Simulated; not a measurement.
The following input was run with an electronic-structure code.

```yaml
crystal:
  lattice:
    - [3.8084002137, 0.0, 0.0]
    - [0.0, 3.8084002137, 0.0]
    - [0.0, 0.0, 30.0]
  atoms:
    - { symbol: Zn, position: [0.0, 0.0, 0.5] }
    - { symbol: Zn, position: [0.5, 0.5, 0.5] }
    - { symbol: O, position: [0.0, 0.5, 0.5179353756] }
    - { symbol: O, position: [0.5, 0.0, 0.4820646244] }
  periodic: [true, true, false]
basis:
  ecutwfc: 420
kpoints:
  mp_grid: { grid: [8, 8, 1] }
  band_path:
    path:
      - [0, 0, 0]
      - [0.5, 0, 0]
      - [0.5, 0.5, 0]
      - [0, 0.5, 0]
      - [0, 0, 0]
      - [0.5, 0.5, 0]
    npoints: 8
hamiltonian:
  xc: pbe
  dispersion: d3bj
scf:
  occupations: { method: gaussian, width: 0.02 }
output:
  forces: true
  stress: true
  eigenvalues: true
  write_density: true
  write_potential: true
  elf: true
  volumetric_format: npy
relax:
  adjacent_minimum: "off"
  f_tol: 0.01
  max_steps: 40
```

Launched with
```bash
dft run input.yaml --threads 2 --pin off --max-ram 5120MiB --backend cpu --events-out ev --progress --plain --runs-dir out
```

These are results of DFT PBE+D3(BJ), scalar-relativistic, plane waves, PAW, not measurements.

Part of what the program printed, abridged (iterations and final results):

```
SCF iter   1: F=—  HF=-7772.625377 eV  |F-HF|=—  |Δ(HF+E_count)|=         —  Δρ=1.67e-3  dr2=5.97e-3  ethr=1.77e-3  ⟨swp⟩=10.9  Hψ=2402  notcnv=0
SCF iter   2: F=—  HF=-7772.626149 eV  |F-HF|=—  |Δ(HF+E_count)|=   7.72e-4  Δρ=6.58e-4  dr2=9.13e-4  ethr=1.66e-5  ⟨swp⟩=4.2  Hψ=1096  notcnv=0
SCF iter   3: F=—  HF=-7772.627057 eV  |F-HF|=—  |Δ(HF+E_count)|=   9.08e-4  Δρ=3.08e-4  dr2=2.32e-4  ethr=2.54e-6  ⟨swp⟩=4.5  Hψ=747  notcnv=0
SCF iter   4: F=—  HF=-7772.627249 eV  |F-HF|=—  |Δ(HF+E_count)|=   1.91e-4  Δρ=6.03e-5  dr2=1.59e-5  ethr=6.45e-7  ⟨swp⟩=3.9  Hψ=928  notcnv=0
SCF iter   5: F=-7772.627280 eV  HF=-7772.627280 eV  |F-HF|=7.78e-8  |Δ(HF+E_count)|=   3.18e-5  Δρ=2.21e-5  dr2=1.98e-6  ethr=4.42e-8  ⟨swp⟩=2.9  Hψ=709  notcnv=0
SCF iter   6: F=-7772.627280 eV  HF=-7772.627281 eV  |F-HF|=1.39e-6  |Δ(HF+E_count)|=   8.29e-7  Δρ=2.42e-5  dr2=1.89e-6  ethr=5.49e-9  ⟨swp⟩=18.1  Hψ=4287  notcnv=0
SCF iter   7: F=-7772.627281 eV  HF=-7772.627281 eV  |F-HF|=6.13e-8  |Δ(HF+E_count)|=   2.86e-7  Δρ=7.09e-6  dr2=1.64e-7  ethr=5.26e-9  ⟨swp⟩=10.6  Hψ=3276  notcnv=0
SCF iter   8: F=-7772.627281 eV  HF=-7772.627281 eV  |F-HF|=2.99e-10  |Δ(HF+E_count)|=   3.36e-8  Δρ=1.28e-6  dr2=5.40e-9  ethr=4.54e-10  ⟨swp⟩=10.9  Hψ=3182  notcnv=0
SCF 1 converged in 8 iterations: F = -7772.627281 eV  dr2 = 5.40e-9
relax step   1: F+E_penalty+E_count = -7772.62728100 eV  Δ(F+E_penalty+E_count) = +0.000e0 eV  max|allowed force component| = 3.900e-1 eV/Å  Δτ_max = 0.0000 Å  (8 SCF iters, dr2 threshold 2.50e-6 eV, accepted)
Initial density: handed on by an earlier stage of this run
Initial wavefunctions: those handed on with the density
SCF iter   1: F=—  HF=-7772.646632 eV  |F-HF|=—  |Δ(HF+E_count)|=         —  Δρ=1.26e-3  dr2=5.54e-3  ethr=1.46e-5  ⟨swp⟩=3.2  Hψ=1374  notcnv=0
SCF iter   2: F=—  HF=-7772.644854 eV  |F-HF|=—  |Δ(HF+E_count)|=   1.78e-3  Δρ=5.64e-4  dr2=1.01e-3  ethr=1.46e-5  ⟨swp⟩=3.2  Hψ=645  notcnv=0
SCF iter   3: F=—  HF=-7772.644599 eV  |F-HF|=—  |Δ(HF+E_count)|=   2.55e-4  Δρ=3.18e-4  dr2=2.79e-4  ethr=2.80e-6  ⟨swp⟩=2.8  Hψ=721  notcnv=0
SCF iter   4: F=-7772.644524 eV  HF=-7772.644528 eV  |F-HF|=3.88e-6  |Δ(HF+E_count)|=   7.12e-5  Δρ=5.75e-5  dr2=6.39e-6  ethr=2.64e-8  ⟨swp⟩=18.5  Hψ=4677  notcnv=0
SCF iter   5: F=-7772.644527 eV  HF=-7772.644528 eV  |F-HF|=3.87e-7  |Δ(HF+E_count)|=   2.93e-7  Δρ=2.32e-5  dr2=1.16e-6  ethr=1.77e-8  ⟨swp⟩=12.5  Hψ=3586  notcnv=0
SCF iter   6: F=-7772.644528 eV  HF=-7772.644528 eV  |F-HF|=1.46e-7  |Δ(HF+E_count)|=   2.19e-7  Δρ=4.75e-6  dr2=5.01e-8  ethr=3.22e-9  ⟨swp⟩=11.3  Hψ=3314  notcnv=0
SCF 2 converged in 6 iterations: F = -7772.644528 eV  dr2 = 5.01e-8
relax step   2: F+E_penalty+E_count = -7772.64452802 eV  Δ(F+E_penalty+E_count) = -1.725e-2 eV  max|allowed force component| = 2.975e-1 eV/Å  Δτ_max = 0.0250 Å  (6 SCF iters, dr2 threshold 9.51e-6 eV, accepted)
SCF iter   1: F=—  HF=-7772.690799 eV  |F-HF|=—  |Δ(HF+E_count)|=         —  Δρ=4.18e-3  dr2=5.80e-2  ethr=1.70e-3  ⟨swp⟩=4.8  Hψ=1166  notcnv=0
SCF iter   2: F=—  HF=-7772.668696 eV  |F-HF|=—  |Δ(HF+E_count)|=   2.21e-2  Δρ=1.73e-3  dr2=9.63e-3  ethr=1.61e-4  ⟨swp⟩=4.1  Hψ=901  notcnv=0
SCF iter   3: F=—  HF=-7772.666298 eV  |F-HF|=—  |Δ(HF+E_count)|=   2.40e-3  Δρ=8.93e-4  dr2=2.34e-3  ethr=2.67e-5  ⟨swp⟩=2.9  Hψ=710  notcnv=0
SCF iter   4: F=—  HF=-7772.665700 eV  |F-HF|=—  |Δ(HF+E_count)|=   5.98e-4  Δρ=2.29e-4  dr2=1.24e-4  ethr=6.49e-6  ⟨swp⟩=2.9  Hψ=801  notcnv=0
SCF iter   5: F=—  HF=-7772.665689 eV  |F-HF|=—  |Δ(HF+E_count)|=   1.11e-5  Δρ=7.45e-5  dr2=1.30e-5  ethr=3.44e-7  ⟨swp⟩=2.5  Hψ=667  notcnv=0
SCF iter   6: F=-7772.665687 eV  HF=-7772.665687 eV  |F-HF|=2.88e-7  |Δ(HF+E_count)|=   1.60e-6  Δρ=2.22e-5  dr2=1.72e-6  ethr=1.54e-8  ⟨swp⟩=19.1  Hψ=4532  notcnv=0
SCF 3 converged in 6 iterations: F = -7772.665687 eV  dr2 = 1.72e-6
relax step   3: F+E_penalty+E_count = -7772.66568707 eV  Δ(F+E_penalty+E_count) = -2.116e-2 eV  max|allowed force component| = 5.346e-2 eV/Å  Δτ_max = 0.0833 Å  (6 SCF iters, dr2 threshold 5.53e-6 eV, accepted)
SCF iter   1: F=—  HF=-7772.667030 eV  |F-HF|=—  |Δ(HF+E_count)|=         —  Δρ=7.43e-4  dr2=1.78e-3  ethr=4.56e-5  ⟨swp⟩=4.3  Hψ=959  notcnv=0
SCF iter   2: F=—  HF=-7772.666451 eV  |F-HF|=—  |Δ(HF+E_count)|=   5.79e-4  Δρ=3.33e-4  dr2=3.64e-4  ethr=4.94e-6  ⟨swp⟩=3.1  Hψ=825  notcnv=0
SCF iter   3: F=—  HF=-7772.666359 eV  |F-HF|=—  |Δ(HF+E_count)|=   9.19e-5  Δρ=1.80e-4  dr2=7.96e-5  ethr=1.01e-6  ⟨swp⟩=2.6  Hψ=612  notcnv=0
SCF iter   4: F=—  HF=-7772.666311 eV  |F-HF|=—  |Δ(HF+E_count)|=   4.72e-5  Δρ=3.55e-5  dr2=2.54e-6  ethr=2.21e-7  ⟨swp⟩=3.2  Hψ=736  notcnv=0
SCF iter   5: F=—  HF=-7772.666311 eV  |F-HF|=—  |Δ(HF+E_count)|=   6.73e-7  Δρ=1.39e-5  dr2=3.23e-7  ethr=7.06e-9  ⟨swp⟩=2.7  Hψ=698  notcnv=0
SCF iter   6: F=-7772.666311 eV  HF=-7772.666311 eV  |F-HF|=7.02e-8  |Δ(HF+E_count)|=   2.60e-7  Δρ=2.48e-6  dr2=1.53e-8  ethr=4.96e-10  ⟨swp⟩=16.4  Hψ=3566  notcnv=0
SCF 4 converged in 6 iterations: F = -7772.666311 eV  dr2 = 1.53e-8
relax step   4: F+E_penalty+E_count = -7772.66631101 eV  Δ(F+E_penalty+E_count) = -6.239e-4 eV  max|allowed force component| = 9.358e-3 eV/Å  Δτ_max = 0.0140 Å  (6 SCF iters, dr2 threshold 1.79e-7 eV, accepted)
SCF iter   1: F=—  HF=-7772.666275 eV  |F-HF|=—  |Δ(HF+E_count)|=         —  Δρ=2.50e-6  dr2=1.53e-8  ethr=4.30e-11  ⟨swp⟩=1.0  Hψ=1020  notcnv=0
SCF iter   2: F=-7772.666311 eV  HF=-7772.666311 eV  |F-HF|=2.95e-8  |Δ(HF+E_count)|=   3.60e-5  Δρ=1.40e-6  dr2=4.51e-9  ethr=4.26e-11  ⟨swp⟩=11.9  Hψ=2955  notcnv=0
SCF 5 converged in 2 iterations: F = -7772.666311 eV  dr2 = 4.51e-9
relax step   5: F+E_penalty+E_count = -7772.66631102 eV  Δ(F+E_penalty+E_count) = -2.268e-9 eV  max|allowed force component| = 9.362e-3 eV/Å  Δτ_max = 0.0000 Å  (2 SCF iters, accepted)
WARN: The output density's exchange-correlation potential varies sharply where the density is thin. Do not read a vacuum level from v_tot or v_xc, or from such a field of the output density. On a cell that repeats whose density bears no net charge and no dipole along the vacuum's axis use v_es (v_loc + v_h of the components); under efield.dipole_correction with no amplitude use v_es + v_field, which holds any external_charges[].barrier, or the levels of the report's work_function block, which leave it out; under a non-zero efield.amplitude the vacuum is tilted and has no level; on a cell that repeats and bears such a dipole with no correction it is tilted too, and efield.dipole_correction wi ...
SCF converged after 2 iterations
Free energy (F): -7772.666311 eV
Harris-Foulkes:  -7772.666311 eV  (|F-HF|=2.95e-8)
Internal energy: -7772.666311 eV  (E = F + TS)
E sigma→0 (E₀):  -7772.666311 eV
Fermi energy:    -5.122138 eV
--- Per-component energies (eV) ---
  E_band       = -413.798876
  E_kinetic    = 610.436518
  E_local      = -59197.090910  (includes V_loc(G=0)·N_el)
  E_nonlocal   = 1335.395255
  E_hartree    = 29002.976841
  E_xc         = -419.371338
  E_vxc        = -288.963782  (∫ρ·V_xc dr)
  E_paw        = -3980.403809  (= ΣΔE_a)
  E_vpaw       = -879.530778  (= ΣTr[D̂ρ^β])
  E_aug_tail   = 0.004138  (compensation charges beyond the density's cutoff)
  E_ewald      = 24875.799444
  E_disp       = -0.412451  (pairwise vdW)
  E_smearing   =  0.000000  (= −TS)
--- Forces (eV/Å), atoms counted from 1 ---
  atom   1  Zn     0.00000000     0.00000000     0.00000000
  atom   2  Zn     0.00000000     0.00000000     0.00000000
  atom   3  O      0.00000000     0.00000000     0.00936167
  atom   4  O      0.00000000     0.00000000    -0.00936167
--- 2D stress c σ (N/m, compression-positive) ---
        1.409516       0.000000       0.000000
        0.000000       1.409516       0.000000
        0.000000       0.000000       0.000000
  P = ½ c Tr σ = 1.4095 N/m
--- Band table (eV; the first three rows and the last of 15) ---
  k-point 0: bands = ["-23.7599", "-22.8035", "-11.6739", "-11.6739", "-11.5198", "-11.4178", "-11.2431", "-11.2431", "-11.0917", "-10.7472", "-10.4964", "-10.1571", "-9.4119", "-9.4119", "-7.7370", "-7.0847", "-7.0257", "-7.0257", "-4.0626", "-1.1660 (-1.1660°)", "-0.3835", "-0.0803"]
  k-point 1: bands = ["-23.7052", "-22.8164", "-11.7853", "-11.7292", "-11.4863", "-11.4313", "-11.3112", "-11.2959", "-10.8292", "-10.7241", "-10.5747", "-10.3166", "-9.7325", "-9.1620", "-7.9124", "-7.0631", "-7.0259", "-6.8991", "-3.6991", "-1.1018 (-1.1018°)", "-0.1200", "0.0774"]
  k-point 2: bands = ["-23.5550", "-22.8647", "-11.9426", "-11.7834", "-11.7035", "-11.4319", "-11.2765", "-11.1568", "-10.9228", "-10.7800", "-10.5508", "-10.5340", "-10.0537", "-8.6896", "-8.3106", "-7.1850", "-6.9532", "-6.6582", "-2.8474", "-0.9499 (-0.9499°)", "0.3818", "0.5250"]
  k-point 14: bands = ["-22.9574", "-22.9574", "-12.8883", "-12.8883", "-11.8244", "-11.8244", "-11.2065", "-11.2065", "-10.7547", "-10.7547", "-10.6891", "-10.6891", "-9.4002", "-9.4002", "-7.5749", "-7.5749", "-6.7101", "-6.7101", "0.8152", "0.8152", "1.8653", "1.8653"]
  ° read free of the cell's end (the report's vacuum.weakly_bound_levels)
--- Relaxed structure (5 steps of the walk, 5 accepted, 0 SCFs on fresh bases) ---
  F+E_penalty+E_count = -7772.66631102 eV   max|allowed force component| = 9.362e-3 eV/Å
  cell:  # Å, volume = 435.1174 Å³
    - [3.8084002137, 0.0, 0.0]
    - [0.0, 3.8084002137, 0.0]
    - [0.0, 0.0, 30.0]
  atoms:
    - { symbol: Zn, position: [0.0, 0.0, 0.5] }
    - { symbol: Zn, position: [0.5, 0.5, 0.5] }
    - { symbol: O, position: [0.0, 0.5, 0.52108058] }
    - { symbol: O, position: [0.5, 0.0, 0.47891941] }
```

The relaxation met its thresholds.

The run took 42 s on 2 threads of Intel(R) Xeon(R) Platinum 8375C CPU @ 2.90GHz (Ice Lake), on a shared host, peak memory 0.69 GiB.